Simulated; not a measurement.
Relaxing Ag3Ir

Theory: DFT PBE, scalar-relativistic, plane waves, PAW. Cutoff 420 eV, Γ-centred k mesh, Gaussian smearing, no spin polarisation in the final step.

Ag3Ir was placed on the BiF3 (D0_3) structure type (Fm-3m, No. 225), with Ir in place of Bi, Ag in place of F, at a guessed volume.

```
Ag Ir
1.0
     0.00000    3.45275    3.45275
     3.45275    0.00000    3.45275
     3.45275    3.45275    0.00000
Ag Ir
3 1
Direct
  0.50000 0.50000 0.50000
  0.25000 0.25000 0.25000
  0.75000 0.75000 0.75000
  0.00000 0.00000 0.00000
```

Cell and atoms relax at zero pressure; the relaxation can't lower the symmetry of the start. After a coarse first stage the cell is made exact in the group found at 0.06 Å.

The zero of energy is the elements' standard structures at the same level; no fitted shifts are applied.

(1) What does it relax into?

(2) What are its volume, energy, density and gap?

Results:

(1) It keeps Fm-3m (No. 225). The result has the BiF3 (D0_3) structure. Conventional cell: a = 6.464 Å. Ag on Wyckoff site b (1 atom of the primitive cell) has 8 Ag at 2.80 Å and 6 Ir at 3.23 Å; Ag on Wyckoff site c (2 atoms of the primitive cell) has 4 Ag at 2.80 Å, 4 Ir at 2.80 Å and 6 Ag at 3.23 Å; around Ir lie 8 Ag at 2.80 Å and 6 Ag at 3.23 Å.

```xyz
4
Lattice="0.0000 3.2318 3.2318 3.2318 0.0000 3.2318 3.2318 3.2318 0.0000" Properties=species:S:1:pos:R:3 pbc="T T T"
Ag    3.2318    3.2318    3.2318
Ag    1.6159    1.6159    1.6159
Ag    4.8477    4.8477    4.8477
Ir    0.0000    0.0000    0.0000
```

(2) The volume per atom is 16.88 Å³. The density is 12.69 g/cm³, the energy over the elements is 0.46 eV/atom and the gap on the 12×12×12 mesh is 0 eV (a metal).

The final run used a 12×12×12 mesh on its 4-atom cell and 0.10 eV smearing. For metals, differences of a few meV/atom aren't resolved. Spin–orbit coupling is left out. A structure relaxed within its symmetry needn't be a true minimum.

Cost: 3 runs of about 1 core-minutes in all, on Arm Neoverse V1 (shared hosts).